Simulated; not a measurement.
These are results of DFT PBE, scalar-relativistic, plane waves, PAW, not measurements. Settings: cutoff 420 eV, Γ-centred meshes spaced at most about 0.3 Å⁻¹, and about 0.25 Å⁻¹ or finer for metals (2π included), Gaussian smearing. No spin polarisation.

Temperature and zero-point effects are left out.

Compare these two cells of Ta2H3, each relaxed at this level.

1.

```yaml
crystal:
  lattice:
    - [3.06336, 0.00000, 0.00000]
    - [-1.53168, 2.65295, 0.00000]
    - [0.00000, 0.00000, 5.36707]
  atoms:
    - { symbol: Ta, position: [0.66667, 0.33333, 0.76638] }
    - { symbol: Ta, position: [0.33333, 0.66667, 0.23362] }
    - { symbol: H, position: [0.66667, 0.33333, 0.39273] }
    - { symbol: H, position: [0.33333, 0.66667, 0.60727] }
    - { symbol: H, position: [0.00000, 0.00000, 0.00000] }
```

2.

```yaml
crystal:
  lattice:
    - [2.50052, 1.44368, 2.02380]
    - [-2.50052, 1.44368, 2.02380]
    - [0.00000, -2.88735, 2.02380]
  atoms:
    - { symbol: Ta, position: [0.25002, 0.25002, 0.25002] }
    - { symbol: Ta, position: [0.74998, 0.74998, 0.74998] }
    - { symbol: H, position: [0.24794, 0.75206, 0.50000] }
    - { symbol: H, position: [0.50000, 0.24794, 0.75206] }
    - { symbol: H, position: [0.75206, 0.50000, 0.24794] }
```

Problem. Which is lower in energy, and by how much?

Solution. Cell 1 is lower, by 60 meV/atom. Cell 1 has the La2O3 (A sesquioxide) type, space group P-3m1 (No. 164), 8.7 Å³/atom and no gap on its mesh; cell 2 has space group R32 (No. 155), 8.8 Å³/atom and no gap. Counting H atoms around Ta (those within 1.25 times the shortest such distance or 1.15 times the sum of covalent radii, 1.27 where that leaves under three), cell 1 has Ta 7 and cell 2 has Ta 6. Both come from invented guesses. Shaken at random and relaxed again, cell 1 came back. Checks on cell 1: unstable against strain, though with no imaginary mode at Γ (other wave vectors untested).

Spin–orbit coupling, which can matter for Ta, is left out. With hydrogen, zero-point motion can shift such differences by 10 meV/atom or more. Cells without such a test can be saddle points.
